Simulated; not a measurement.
# RuF3: a closer look at a trial structure

The task, for RuF3: compute bands, density of states and charges.

Method: DFT PBE, scalar-relativistic, plane waves, PAW.

1 further run of the same task is left out (set aside as unsound or not needed).

### Step 1. The structure to begin with

Symmetry: Im-3m, No. 229, cubic system. The conventional cell has a = 4.464 Å, b = 4.464 Å, c = 4.464 Å, α = 90.00°, β = 90.00°, γ = 90.00°. Ru (site symmetry m-3m) is surrounded by 6 F at 2.23 Å. F (site symmetry 4/mmm) is surrounded by 2 Ru at 2.23 Å and 4 F at 2.23 Å.

As a file:

```
Ru F
1.0
    -2.23219    2.23219    2.23219
     2.23219   -2.23219    2.23219
     2.23219    2.23219   -2.23219
Ru F
1 3
Direct
  0.00000 0.00000 0.00000
  0.00000 0.50000 0.50000
  0.50000 0.00000 0.50000
  0.50000 0.50000 0.00000
```

It is the end of an earlier relaxation with the same method, from a generated guess; it needn't be the stable form of this composition. At a tolerance of 0.05 Å it has space group Im-3m (No. 229); it has 11.12 Å³/atom, an uncorrected energy of -0.58 eV/atom over the elements.

### Step 2. Static run: bands, density of states and charges

Contents of input.yaml:

```yaml
crystal:
  lattice:
    - [-2.2321866336, 2.2321866336, 2.2321866336]
    - [2.2321866336, -2.2321866336, 2.2321866336]
    - [2.2321866336, 2.2321866336, -2.2321866336]
  atoms:
    - { symbol: Ru, position: [0.0, 0.0, 0.0], spin: 2.64 }
    - { symbol: F, position: [0.0, 0.5, 0.5], spin: 0.18 }
    - { symbol: F, position: [0.5, 0.0, 0.5], spin: 0.18 }
    - { symbol: F, position: [0.5, 0.5, 0.0], spin: 0.18 }
basis:
  ecutwfc: 420
kpoints:
  mp_grid: { grid: [14, 14, 14] }
  band_path:
    path:
      - [[0.0, 0.0, 0.0], [0.5, -0.5, 0.5], [0.0, 0.0, 0.5], [0.0, 0.0, 0.0], [0.25, 0.25, 0.25], [0.5, -0.5, 0.5]]
      - [[0.25, 0.25, 0.25], [0.0, 0.0, 0.5]]
    npoints: 14
hamiltonian:
  xc: pbe
scf:
  occupations: { method: gaussian, width: 0.1 }
  n_extra_bands: 10
output:
  forces: true
  stress: true
  eigenvalues: true
  populations: true
  dos: { projected: true, de: 0.02, nscf_kmesh: { grid: [17, 17, 17] } }
  bader: true
  write_density: true
  write_potential: true
  elf: true
  volumetric_format: npy
magnetization:
  spin_polarized: true
checkpoint:
  read: start.run
  write: ck
  compress: false
  write_wavefunctions: false
  write_every: 100000
```

On the command line:

```
$ dft run input.yaml --threads 1 --pin off --max-ram 2560MiB --backend cpu --events-out ev --progress --plain --runs-dir out
```

The program printed:

```text
Warning: checkpoint.read: spin seed differs: saved e184dbeb9bd7…, current b65d710df6eb…; the loaded state replaces the seed-built initial guess (but the starting_ns of a DFT+U solve that opens without the state's occupation matrices), so the run may converge into the producing seed's basin, or, where the symmetry group that follows from this deck's starting moments and starting_ns does not hold the saved magnetisation, lose that magnetisation at its first build. Where atoms have moved since the state was saved, this difference can also decide whether moments are moved with them. A self-consistent run of this deck without the state starts from its starting moments and, under a DFT+U term, its starting_ns
Warning: RAYON_NUM_THREADS=1 ignored (pool sized by the plan → 1); use --threads N
scf.n_extra_bands = 10 over 19 filled bands (N_el = 37.0): the run solves 29 bands
Engine: dft, x86_64-unknown-linux-gnu
Pseudopotentials: kind: paw
Pseudopotential: Ru, paw, valence charge 16, recommended cutoff 420 eV (normal), Ru.paw
Pseudopotential: F, paw, valence charge 7, recommended cutoff 420 eV (normal), F.paw
Functional definition: PBE
  parameter kappa = 0.804
  parameter beta = 0.06672455060314922
  exchange = pbe_x(kappa = kappa, mu = beta*pi^2/3)
  correlation = pbe_c(beta = beta)
Crystal: 4 atoms, lattice volume = 44.489 Å³
Basis set: ecut = 420 eV, 887 PW (Γ), exchange–correlation on 54×54×54 points (8 copies of the dense FFT grid, shifted against one another)
Bands: 29, of which v1, the nominal top of the filled ones, is band 19 counted from 1 (18 counted from 0)
Symmetry: 48 space group operations
Space group: Im-3m (ITA 229), of the structure as read, at distance tolerance 3.5e-5 Å
Magnetic group: BNS 229.140 (UNI 1642), of the structure as read, at distance tolerance 3.5e-5 Å
k-points: 104 of 2744
Non-local potential: Ru, projectors of the file, l = 0: 3, l = 1: 2, l = 2: 2, l = 3: 1
Non-local potential: F, projectors of the file, l = 0: 2, l = 1: 2, l = 2: 1
PAW form: soft (Blöchl's): semilocal exchange-correlation on the pseudo side does not see the compensation charge
PAW one-centre angular grid: Ru, 590 points (default); XC on 64 Gauss nodes
PAW one-centre angular grid: F, 110 points (default); XC on 64 Gauss nodes
Initial density: read from a saved state, or passed on in memory by an earlier SCF of this step, an earlier step, the calling program or the single point that the run made first
Stability of the state it starts from, as read at its close in the collinear treatment: not read negative (Ritz values of 1 − χ₀K, real part plus size of imaginary part, from 0.81 to 1.0, by its mixing steps under the symmetry group of the SCF that read it); its run was given moments
Starting moments: Σ|m| = 3.18 μB on 4 of 4 sites; this step starts from the density that it was given
Initial wavefunctions: pseudopotential atomic-orbital guess
Functional: x = pbe(κ = 0.804, μ = 0.2195149727645171), c = pbe(β = 0.06672455060314922)
iter 1 solved again at ethr=3.31e-8 eV; its pass at ethr=3.10e-3 eV (dr2=1.22e-5 eV) is discarded
SCF iter   1: F=—  HF=-8297.792683 eV  |F-HF|=—  |Δ(HF+E_count)|=         —  Δρ=7.46e-7 (↑1.48e-7 ↓7.46e-7)  dr2=3.85e-10  dr2_m=4.92e-11  M=3.435 μB ∫|m|=3.438 μB  β_m=0.30  ethr=3.31e-8  ⟨swp⟩=3.0  Hψ=42315  notcnv=0
eigensolver tolerance schedule: the retry pair's looser diagonalisation over-reported the residual by 31807.02 of it (diagonalisation noise at 0.51 of the residual, at the tolerance the schedule requests for it); recorded, not acted on — ethr = c·dr2/N_el stays at c = 1.0e-1
preconditioner: auto → Kerker (q_TF=auto, 2.646 Å⁻¹)  [metal: Δε(μ)=0.008 eV  Ē_g=18.671 eV  σ=0.100 eV  W_gap=0.05  n_scr=12 (ndim 8)  ℏωp=30.0 eV  f_vac=0.002  D(μ)=3.10/eV (n_scr^D=42)]
spin=Collinear: Kerker preconditioning applied to the charge; magnetization (m = ρ↑ − ρ↓) channel mixes plain (no charge-response kernel on spin).
SCF iter   2: F=-8297.792683 eV  HF=-8297.792683 eV  |F-HF|=1.86e-10  |Δ(HF+E_count)|=   1.38e-9  Δρ=5.26e-7 (↑1.71e-7 ↓5.26e-7)  dr2=2.17e-10  dr2_m=1.69e-11  M=3.435 μB ∫|m|=3.438 μB  ethr=1.04e-12  ⟨swp⟩=9.0  Hψ=33535  notcnv=0
SCF 1 converged in 2 iterations: F = -8297.792683 eV  dr2 = 2.17e-10
NSCF: frozen V_eff on 86 k-points
NSCF: frozen V_eff on 165 k-points
SCF converged after 2 iterations
Magnetization: 3.4353 μB (20.2176 up, 16.7824 down)
Absolute magnetization: 3.4380 μB (∫|ρ↑−ρ↓|, with the PAW one-centre terms)
Spin contamination: 0.0173 ħ² per cell (⟨S²⟩ above its minimum at these occupations)
Per-site moments (μB) at R_I (Å): [(2.396949920096063, 0.92077698636), (0.16030095265917388, 0.92077698636), (0.16030095265917402, 0.92077698636), (0.1603009526591738, 0.92077698636)]
Free energy (F): -8297.792683 eV
Harris-Foulkes:  -8297.792683 eV  (|F-HF|=1.86e-10)
Internal energy: -8297.777167 eV  (E = F + TS)
E sigma→0 (E₀):  -8297.784925 eV
Entropy (-TS):   -0.015516 eV (-3.879 meV/atom)
Fermi energy:    8.744894 eV
--- Per-component energies (eV) ---
  E_band       = -293.851469
  E_kinetic    = 1121.159570
  E_local      = -3133.719712  (includes V_loc(G=0)·N_el)
  E_nonlocal   = 570.066000
  E_hartree    = 1052.889581
  E_xc         = -422.936442
  E_vxc        = -536.607078  (∫ρ·V_xc dr)
  E_paw        = -4063.035987  (= ΣΔE_a)
  E_vpaw       = -420.535399  (= ΣTr[D̂ρ^β])
  E_aug_tail   = 0.005997  (compensation charges beyond the density's cutoff)
  E_ewald      = -3422.206173
  E_smearing   = -0.015516  (= −TS)
  E_closure    = -0.000000  (closes the sum)
  Σ components = -8297.792683   (vs F -8297.792683, Δ=0.00e0)
--- Forces (eV/Å), atoms counted from 1 ---
  atom   1  Ru     0.00000000    -0.00000000     0.00000000
  atom   2  F      0.00000000     0.00000000    -0.00000000
  atom   3  F     -0.00000000    -0.00000000    -0.00000000
  atom   4  F     -0.00000000    -0.00000000    -0.00000000
  max |Σ_I F_I| component: 8.81e-29 eV/Å
--- Stress (GPa, compression-positive) ---
       -0.006710       0.000000      -0.000000
       -0.000000      -0.006710      -0.000000
       -0.000000       0.000000      -0.006710
  P = ⅓ Tr σ = -0.0067 GPa (-0.067 kbar)
--- Band table (eV; the first three rows and the last of 208) ---
  k-point 0 ↑: bands = ["-65.8446", "-35.8159", "-35.8159", "-35.8159", "-14.7042", "-12.9408", "-12.9408", "3.7347", "3.7347", "3.7347", "4.3666", "4.3666", "4.3666", "5.8644", "5.8644", "5.8644", "6.7916", "6.7916", "7.7209", "7.7209", "7.7209", "11.4476", "23.2217", "23.2217", "23.2217", "25.2028", "25.2028", "25.2028", "29.0917"]
  k-point 1 ↑: bands = ["-65.8446", "-35.8166", "-35.8161", "-35.8160", "-14.6806", "-12.9600", "-12.9390", "3.6724", "3.7137", "3.7825", "4.1795", "4.2210", "4.3555", "5.8926", "5.9375", "5.9502", "6.8706", "7.0269", "7.6410", "7.6709", "7.7289", "11.6236", "22.7156", "22.7212", "23.2813", "25.1006", "25.5130", "25.7701", "29.2487"]
  k-point 2 ↑: bands = ["-65.8445", "-35.8183", "-35.8166", "-35.8163", "-14.6116", "-13.0166", "-12.9337", "3.5162", "3.6449", "3.7544", "3.9036", "3.9414", "4.3285", "5.9668", "6.1238", "6.1497", "7.0419", "7.4516", "7.5173", "7.5804", "7.7554", "12.1099", "21.7315", "21.8513", "23.4567", "24.8080", "26.0067", "26.8431", "29.0619"]
  k-point 103 ↓: bands = ["-63.7077", "-33.5586", "-33.5586", "-33.5586", "-13.7107", "-13.7107", "-12.2449", "2.8738", "2.8738", "2.8738", "5.2150", "5.2150", "5.2150", "8.1295", "8.1295", "8.1295", "8.6278", "8.6278", "8.6278", "9.0335", "9.0335", "16.5214", "20.4259", "20.4259", "20.4259", "26.6911", "26.6911", "26.8605", "29.3083"]
--- Löwdin populations: 4 sites ---
  site symbol       q [e]    m [muB]
     0     Ru     14.5333     2.8677
     1      F      7.4449     0.1749
     2      F      7.4449     0.1749
     3      F      7.4449     0.1749
  spilling = 0.003563 (of n_electrons = 37.000000)
--- Bader charges: 4 sites ---
  site symbol  charge [e]  shift [e]    m [muB]
     0     Ru      1.7290     0.0018     2.8980
     1      F     -0.5763     0.0006     0.1791
     2      F     -0.5763     0.0006     0.1791
     3      F     -0.5763     0.0006     0.1791
  estimated error of the sums over rays = 4.1e-4 e
```

Run time: 27 s. Hardware: 1 thread of Intel Xeon 6975P-C (Granite Rapids), shared host; peak memory 0.51 GiB.

start.run is the saved state of the run that this one goes on from.

By site:

```csv
atom,moment in the atom's sphere (μB),Löwdin electrons,Bader charge (e),Bader volume (Å³)
Ru1,2.40,14.53,+1.73,14.6
F2,0.16,7.44,-0.58,10.0
F3,0.16,7.44,-0.58,10.0
F4,0.16,7.44,-0.58,10.0
```

From bands.tsv, the levels nearest the Fermi level at the path's corners, in eV from the Fermi level:

```
point  band 16 dn  band 20 up  band 21 up  band 17 dn  band 18 dn  band 19 dn  band 20 dn  band 21 dn
    Γ       -0.83       -1.02       -1.02       -0.65       -0.65       -0.65        0.31        0.31
    H       -0.61       -0.99       -0.99       -0.12       -0.12       -0.12        0.29        0.29
    N       -1.01       -0.73        1.14        0.10        0.40        0.66        0.91        2.82
    Γ       -0.83       -1.02       -1.02       -0.65       -0.65       -0.65        0.31        0.31
    P       -2.64        1.14        1.14        0.67        0.67        0.67        2.82        2.82
    H       -0.61       -0.99       -0.99       -0.12       -0.12       -0.12        0.29        0.29
    P       -2.64        1.14        1.14        0.67        0.67        0.67        2.82        2.82
    N       -1.01       -0.73        1.14        0.10        0.40        0.66        0.91        2.82
```

Counts of states by energy window (eV from the Fermi level), total and by projection:

```csv
from,to,total,Ru 4d,F 2p
-6,-5,4.58,0.75,3.67
-5,-4,4.10,0.49,3.52
-4,-3,2.37,0.22,2.11
-3,-2,3.31,1.39,1.89
-2,-1,4.36,1.54,2.74
-1,0,2.84,1.27,1.52
0,1,3.55,2.71,0.77
1,2,0.88,0.65,0.18
2,3,0.62,0.43,0.17
3,4,0.05,0.00,0.00
4,5,0.15,0.00,0.02
5,6,0.26,0.00,0.04
```

Below -6 eV lie 15 or so more states.

The maps below are laid out on this run's own conventional cell (a, b, c = 4.464, 4.464, 4.464 Å).

Density in a lattice plane of the grid's cell (edges 4.46 and 4.46 Å, at 0.000 of the third edge), which holds Ru and F.

Values in e/Å³, 12 rows by 12 columns:
```
 8.13  6.11  1.49  0.33  0.62  3.06  6.97  3.08  0.61  0.33  1.48  6.10
 2.23  1.49  0.44  0.16  0.21  0.55  0.88  0.55  0.21  0.16  0.44  1.48
 0.42  0.33  0.16  0.08  0.09  0.17  0.22  0.17  0.09  0.08  0.16  0.33
 0.96  0.62  0.21  0.09  0.18  0.54  0.88  0.55  0.18  0.09  0.21  0.61
 6.17  3.06  0.55  0.17  0.54  3.22  6.97  3.17  0.55  0.17  0.55  3.08
14.03  6.97  0.88  0.22  0.88  6.97 14.03  6.97  0.88  0.22  0.88  6.97
 6.17  3.08  0.55  0.17  0.55  3.17  6.97  3.22  0.54  0.17  0.55  3.06
 0.96  0.61  0.21  0.09  0.18  0.55  0.88  0.54  0.18  0.09  0.21  0.62
 0.42  0.33  0.16  0.08  0.09  0.17  0.22  0.17  0.09  0.08  0.16  0.33
 2.23  1.48  0.44  0.16  0.21  0.55  0.88  0.55  0.21  0.16  0.44  1.49
 8.13  6.10  1.48  0.33  0.61  3.08  6.97  3.06  0.62  0.33  1.49  6.11
10.05  8.13  2.23  0.42  0.96  6.17 14.03  6.17  0.96  0.42  2.23  8.13
```
Columns run along the first of these edges and rows up along the second, over one cell in 12 and 12 even steps from the bottom left corner. Atoms in the plane (fractional): Ru at (0.00, 0.00), F at (0.50, 0.00), F at (0.50, 0.50), F at (0.00, 0.50).

ELF in the same plane.

Ten even steps from ' ' (0.03) to '@' (0.83):
```
==++####++::..::##@@@@%%##%%@@@@##--..::++####++
####%%##++::..::**%%@@@@@@@@@@%%**::..::++##%%##
******++--..  ..--**%%%%@@%%%%**--..  ..--++****
::::::::..      ....::------::....      ..::::::
......                                      ....
====--::..        ..::------::..        ..::--==
%%%%##**--      --**%%%%@@%%%%**--      --**##%%
%%@@@@%%**..  ..**@@@@@@@@@@@@@@**..  ..**%%@@@@
**##@@@@##::  ::%%@@@@%%##%%@@@@%%::  ::##@@@@##
==**@@@@%%::  ::%%@@@@**==**@@@@%%::  ::%%@@@@**
**##@@@@##::  ::%%@@@@%%##%%@@@@%%::  ::##@@@@##
%%@@@@%%**..  ..**@@@@@@@@@@@@@@**..  ..**%%@@@@
%%%%##**--      --**%%%%@@%%%%**--      --**##%%
====--::..        ..::------::..        ..::--==
......                                      ....
::::::::..      ....::------::....      ..::::::
******++--..  ..--**%%%%@@%%%%**--..  ..--++****
####%%##++::..::**%%@@@@@@@@@@%%**::..::++##%%##
==++####++::..--##@@@@%%##%%@@@@##::..::++####++
..--**##++::..--##@@%%**==**%%@@##--..::++##**--
```
Columns run along the first of these edges and rows up along the second, over one cell in 24 and 20 even steps from the bottom left corner. Atoms in the plane (fractional): Ru at (0.00, 0.00), F at (0.50, 0.00), F at (0.50, 0.50), F at (0.00, 0.50).

Both are smooth fields of the valence electrons: close to the nuclei they are not physical.

Spin density (up less down) in a lattice plane of the grid's cell (edges 4.46 and 4.46 Å, at 0.000 of the third edge), which holds Ru and F.

Ten even steps from ' ' (0.00 e/Å³) to '@' (1.75 e/Å³):
```
%%##**==::..          ..::..          ..::==**##
**++==--..              ..              ..--==++
==----::..                              ..::----
......                                      ....
                                                
                                                
                                                
                        ..                      
  ..                ..::::::..                ..
::::..              ..::::::..              ..::
  ..                ..::::::..                ..
                        ..                      
                                                
                                                
                                                
......                                      ....
==----::..                              ..::----
**++==--..              ..              ..--==++
%%##**==::..          ..::..          ..::==**##
@@%%**++--..          ..::..          ..--++**%%
```
Columns run along the first of these edges and rows up along the second, over one cell in 24 and 20 even steps from the bottom left corner. Atoms in the plane (fractional): Ru at (0.00, 0.00), F at (0.50, 0.00), F at (0.50, 0.50), F at (0.00, 0.50).

Outside the cores ELF peaks at 0.83 in the shell around F, 0.5 Å from F.

### Step 3. A further run, with the input changed

Contents of input.yaml:

```yaml
crystal:
  lattice:
    - [-2.2321866336, 2.2321866336, 2.2321866336]
    - [2.2321866336, -2.2321866336, 2.2321866336]
    - [2.2321866336, 2.2321866336, -2.2321866336]
  atoms:
    - { symbol: Ru, position: [0.0, 0.0, 0.0], spin: 2.64 }
    - { symbol: F, position: [0.0, 0.5, 0.5], spin: 0.18 }
    - { symbol: F, position: [0.5, 0.0, 0.5], spin: 0.18 }
    - { symbol: F, position: [0.5, 0.5, 0.0], spin: 0.18 }
basis:
  ecutwfc: 420
kpoints:
  mp_grid: { grid: [14, 14, 14] }
hamiltonian:
  x: pbe
scf:
  occupations: { method: gaussian, width: 0.1 }
  max_iter: 80
output:
  forces: true
  eigenvalues: true
  stress: true
magnetization:
  spin_polarized: true
```

On the command line:

```
$ dft run input.yaml --threads 1 --pin off --max-ram 2560MiB --backend cpu --events-out ev --progress --plain --runs-dir out
```

The program printed:

```text
Error: YAML parse error: error: line 16 column 3: unknown field `x`, expected one of xc, dispersion, noncollinear_xc, pseudopotentials, hubbard, deformation_potential_offset, integrals
  --> <input>:16:3
   |
14 |   mp_grid: { grid: [14, 14, 14] }
15 | hamiltonian:
16 |   x: pbe
   |   ^ unknown field `x`, expected one of xc, dispersion, noncollinear_xc, pseudopotentials, hubbard, deformation_potential_offset, integrals
17 | scf:
18 |   occupations: { method: gaussian, width: 0.1 }
   |
```

Run time: 0.02 s. Hardware: 1 thread of Intel Xeon 6975P-C (Granite Rapids), shared host; peak memory 0.029 GiB.

### Step 4. Diagnosis

The program refused the input before any cycle. It says: «line 16 column 3: unknown field `x`, expected one of xc, dispersion, noncollinear_xc, pseudopotentials, hubbard, deformation_potential_offset, ...»

Look at the input: hamiltonian.x is pbe. A key is misspelt, and the program accepts no key that it doesn't know.

The cure: write the keyword in its listed form.

### Step 5. Summary of results

| quantity | value |
| --- | --- |
| gap | none (metal) |
| states at the Fermi level | 3.28 per eV per cell |
| Bader charges | Ru +1.73, F -0.58 e |

There is no gap at this level. Of the projected weight within 0.25 eV of the Fermi level, the largest part is Ru 4d (78 %). Bader charges reach 1.7 e, so charge transfer in this metal is strong. Other magnetic orders were not searched.
